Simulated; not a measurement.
Theory: DFT PBE, scalar-relativistic, plane waves, PAW. Settings: cutoff 420 eV, Γ-centred meshes spaced at most about 0.3 Å⁻¹, and about 0.25 Å⁻¹ or finer for metals (2π included), Gaussian smearing. No spin polarisation.

All energies are static (0 K, no zero-point motion).

Two relaxed structures of Cd3Se2:

A.

```xyz
5
Lattice="4.0907 0.0000 0.0000 -2.0453 3.5426 0.0000 0.0000 0.0000 9.2851" Properties=species:S:1:pos:R:3 pbc="T T T"
Cd    0.0000    0.0000    3.2905
Cd    0.0000    0.0000    5.9946
Cd    0.0000    0.0000    0.0000
Se    2.0453    1.1809    7.6216
Se    0.0000    2.3618    1.6635
```

B.

```xyz
10
Lattice="4.0070 0.0000 0.0000 0.0000 4.0070 0.0000 0.0000 0.0000 15.5977" Properties=species:S:1:pos:R:3 pbc="T T T"
Cd    2.0035    0.0000   15.1225
Cd    2.0035    0.0000    3.5244
Cd    2.0035    0.0000    9.2504
Cd    0.0000    2.0035   12.0733
Cd    0.0000    2.0035    0.4752
Cd    0.0000    2.0035    6.3473
Se    2.0035    0.0000    6.3355
Se    2.0035    0.0000   12.3438
Se    0.0000    2.0035    9.2622
Se    0.0000    2.0035    3.2538
```

Question: Which form is favoured at zero pressure, and by what margin per atom?

Answer: B is lower, by 14 meV/atom. A has space group P-3m1 (No. 164), 26.9 Å³/atom and no gap on its mesh; B has space group P4/nmm (No. 129), 25.0 Å³/atom and no gap. Counting Se atoms around Cd (those within 1.25 times the shortest such distance or 1.15 times the sum of covalent radii, 1.27 where that leaves under three; a slash parts the counts of unlike sites), A has Cd 3/6 and B has Cd 1/5/6. The denser one is the lower, and pressure would at first widen the difference. Both come from invented guesses. The lowest form computed isn't among them: it has space group P6_3/mmc (No. 194), 26.6 Å³/atom and lies 17 meV/atom below the best shown.

For metals, differences of a few meV/atom aren't resolved. Cells relaxed within their symmetry can be saddle points. Some types were kept out of the candidates beforehand, so the set may lack a known form.
